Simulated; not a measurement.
Elements on the sites of an ideal rock salt lattice, at a guessed lattice constant:

```
CELL_PARAMETERS angstrom
-4.27570 4.27570 0.00000
-4.27570 0.00000 4.27570
0.00000 4.27570 4.27570
ATOMIC_POSITIONS crystal
N 0.75000 0.75000 0.75000
N 0.25000 0.75000 0.75000
N 0.75000 0.25000 0.75000
N 0.75000 0.75000 0.25000
N 0.25000 0.25000 0.75000
N 0.25000 0.75000 0.25000
N 0.75000 0.25000 0.25000
N 0.25000 0.25000 0.25000
V 0.50000 0.50000 0.00000
V 0.50000 0.00000 0.50000
V 0.00000 0.50000 0.50000
V 0.50000 0.50000 0.50000
Mo 0.00000 0.00000 0.00000
Mo 0.50000 0.00000 0.00000
Mo 0.00000 0.50000 0.00000
Mo 0.00000 0.00000 0.50000
```

Cell and atoms were relaxed without symmetry on coarser meshes and computed once more. The calculation used an electronic-structure code, DFT PBE, scalar-relativistic, plane waves, PAW.

Cutoff 420 eV; k points 6×7×7 on the computed 16-atom cell (Γ-centred); Gaussian smearing, width 0.10 eV; no spin polarisation.

The relaxation ran on 3×3×3 k points with a smearing of 0.1 eV, from sites shaken by 0.02 Å.

Problem. What does the relaxation give?

Solution. A volume of 9.46 Å³/atom and no gap on the mesh. It lies 0.61 eV/atom below the elements' standard states (static lattices, no corrections for gases). The atoms leave their sites by 0.22 Å (root mean square) and 0.34 Å at most, and the cell stretches by up to 3.6 % at fixed volume.

```yaml
crystal:
  lattice:
    - [-4.15079, 4.13770, 0.02159]
    - [-4.31579, -0.14341, 4.32350]
    - [0.00001, 4.15930, 4.18010]
  atoms:
    - { symbol: N, position: [0.72631, 0.79132, 0.73641] }
    - { symbol: N, position: [0.27494, 0.71250, 0.74623] }
    - { symbol: N, position: [0.75038, 0.23618, 0.76849] }
    - { symbol: N, position: [0.74255, 0.76195, 0.25741] }
    - { symbol: N, position: [0.25100, 0.26739, 0.73328] }
    - { symbol: N, position: [0.26301, 0.71059, 0.27643] }
    - { symbol: N, position: [0.74616, 0.22505, 0.25458] }
    - { symbol: N, position: [0.23512, 0.29351, 0.24521] }
    - { symbol: V, position: [0.53428, 0.50482, 0.98709] }
    - { symbol: V, position: [0.44594, 0.01429, 0.50233] }
    - { symbol: V, position: [0.95055, 0.51890, 0.53991] }
    - { symbol: V, position: [0.56918, 0.46634, 0.47902] }
    - { symbol: Mo, position: [0.05424, 0.96889, 0.98718] }
    - { symbol: Mo, position: [0.45173, 0.01436, 0.03442] }
    - { symbol: Mo, position: [0.96289, 0.51233, 0.99834] }
    - { symbol: Mo, position: [0.02703, 0.99811, 0.49062] }
```

The final mesh leaves forces up to 0.14 eV/Å and stresses up to 0.6 GPa: the relaxation ran on a coarser mesh, so the cell's shape, its bonds and its energy belong partly to that mesh.

Cost: 2 runs of about 24 core-minutes in all (earlier runs that led there not counted), on AMD EPYC 7R43 (Zen 3) (shared hosts).